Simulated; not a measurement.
**Calculated Fe-57 Mössbauer parameters for LiFeW2O8 at a changed volume**

Cell: a refined structure from the COD, relaxed with PBE at fixed cell and then changed (volume scaled by 1.01).

```cif
data_LiFeW2O8
_symmetry_space_group_name_H-M 'C2/c'
_symmetry_Int_Tables_number 15
_cell_length_a 9.3193
_cell_length_b 11.4560
_cell_length_c 4.9181
_cell_angle_alpha 90.000
_cell_angle_beta 90.597
_cell_angle_gamma 90.000
loop_
_atom_site_label
_atom_site_type_symbol
_atom_site_symmetry_multiplicity
_atom_site_Wyckoff_symbol
_atom_site_fract_x
_atom_site_fract_y
_atom_site_fract_z
Li Li 4 e 0.5000 0.3384 0.2500
Fe Fe 4 e 0.5000 0.1640 0.7500
W W 8 f 0.2460 0.0918 0.2465
O9 O 8 f 0.3639 0.0591 0.9266
O13 O 8 f 0.3800 0.1829 0.4130
O17 O 8 f 0.1441 0.0496 0.5586
O21 O 8 f 0.6211 0.6938 0.1020
```

One atom of each set is listed; the run and its k-mesh use a cell of 24 atoms with edges of 7.38, 7.38, 4.92 Å.

Level of theory: DFT, PBE, plane waves and PAW, scalar-relativistic, collinear spin, 420 eV cutoff, Γ-centred 3×3×4 k-points, Fermi–Dirac smearing 0.02 eV. Start moments as typed (μB): 5 on each Fe, none on the rest. The program fits them to the shells of the files, so those used differ somewhat.

Isomer shifts (against α-Fe) follow from the electron density at the nucleus, δ = α(ρ − ρ₀), with α = -0.366 mm s⁻¹ a₀³ and ρ₀ = 14904.00 a₀⁻³ from a line fitted to 10 measured compounds at this level of theory (rms miss 0.11 mm/s). ΔE_Q = ½eQV_zz(1 + η²/3)^½ with Q = 0.160 b for the 14.4 keV state. B_c is the Fermi-contact field along the atom's own moment; orbital and dipolar fields are not included.

Question: Give the isomer shift and quadrupole splitting and contact field of each Fe site.

Answer: 

```json
{"site": "Fe", "atoms": "2", "first shell": "6 O at 1.96–2.12 Å", "ρ − ρ₀ (a₀⁻³)": "-1.58", "δ (mm/s)": "0.58", "ΔE_Q (mm/s)": "0.53", "η": "0.61", "|m| (μB)": "3.72", "B_c (T)": "-31.7"}
```

The shift of Fe is typical of high-spin Fe(III).

Runs of this kind can end above the lowest electronic state. With these PAW files V_zz is typically within 2 to 3 % of all-electron values, but misses above 10 % occur on Fe. All moments are parallel here, as the start or the cell imposes; many such compounds order antiparallel, where fields and spin densities carried over to other atoms largely cancel. The magnetic order is the one that the run reached from its start moments, not necessarily the measured one; the program found signs of a lower order. Semilocal functionals underestimate the core's spin polarisation, so contact fields of ionic iron come out too small in magnitude.

The run behind this (24 atoms in its input) took 27 s of wall time on 4 threads of Intel Xeon 6975P-C (Granite Rapids). Command: `dft run input.yaml --threads 4 --pin off --max-ram 8192MiB --backend cpu --events-out ev --progress --plain --runs-dir out`. The host was shared, so the time is rough. The program was a development build.
